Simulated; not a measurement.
Computed with DFT PBE, scalar-relativistic, plane waves, PAW. Settings: cutoff 420 eV, Γ-centred meshes spaced at most about 0.3 Å⁻¹, and about 0.25 Å⁻¹ or finer for metals (2π included), Gaussian smearing. No spin polarisation in the final relaxations.

These are static total energies at zero pressure.

Two relaxed structures of Al₂InSb₃:

A. Space group P3m1 (No. 156), trigonal, a = 4.493 Å, c = 11.027 Å. Al on its first site has 4 Sb at 2.68–2.73 Å; Al on its second site is surrounded by 4 Sb at 2.70–2.73 Å; In is surrounded by 4 Sb at 2.81–2.86 Å; around Sb on its first site lie 3 Al at 2.73 Å and 1 In at 2.86 Å; Sb on its second site is surrounded by 1 Al at 2.68 Å and 3 In at 2.81 Å; 1 more site not described.

B. Space group Pmm2 (No. 25), orthorhombic, a = 3.015 Å, b = 5.931 Å, c = 9.045 Å. Al on its first site has 1 Al at 2.80 Å, 2 Sb at 2.97 Å, 2 Al at 3.01 Å and 1 In at 3.08 Å; around Al on its second site lie 1 Al at 2.80 Å, 2 Sb at 2.97 Å, 2 Al at 3.01 Å and 1 In at 3.17 Å; around In lie 2 Sb at 2.97 Å, 2 In at 3.01 Å and 2 Al at 3.08–3.17 Å; Sb on its first site has 2 Al at 2.97 Å and 4 Sb at 3.01–3.02 Å; Sb on its second site is surrounded by 2 Al at 2.97 Å and 4 Sb at 3.01–3.02 Å; 1 more site not described.

Question: Which is lower in energy, and by how much?

Answer: A is lower, by 0.33 eV/atom. A has Al and In ordered on zinc blende sites, space group P3m1 (No. 156), 32.1 Å³/atom and a gap of 0.44 eV on its mesh; B has space group Pmm2 (No. 25), 27.0 Å³/atom and no gap. Counting Sb atoms around Al and In (those within 1.25 times the shortest such distance or 1.15 times the sum of covalent radii, 1.27 where that leaves under three), A has Al 4, In 4 and B has Al 2, In 2. B holds Sb–Sb nets (shortest 3.01 Å); in A the shortest Sb–Sb distance is 4.39 Å. The lower one is the more open, so pressure narrows the difference. Both come from invented guesses.

Spin–orbit coupling, which can matter for Sb, is left out. Kohn–Sham gaps at this level usually fall short of measured ones. The missing spin–orbit coupling can work the other way here. Cells relaxed within their symmetry can be saddle points.

Timing: of two of the runs behind this (PBE cell relaxation; inputs of 6 atoms), the shorter took 8.3 min of wall time and the longer 9.6 min, on one thread of Intel Xeon at 2.5 GHz (Skylake/Cascade Lake). Launch command: `dft run input.yaml --threads 1 --pin off --max-ram 2560MiB --backend cpu --events-out ev --progress --plain --runs-dir out`. The hosts were shared with other jobs. The program was a development build.
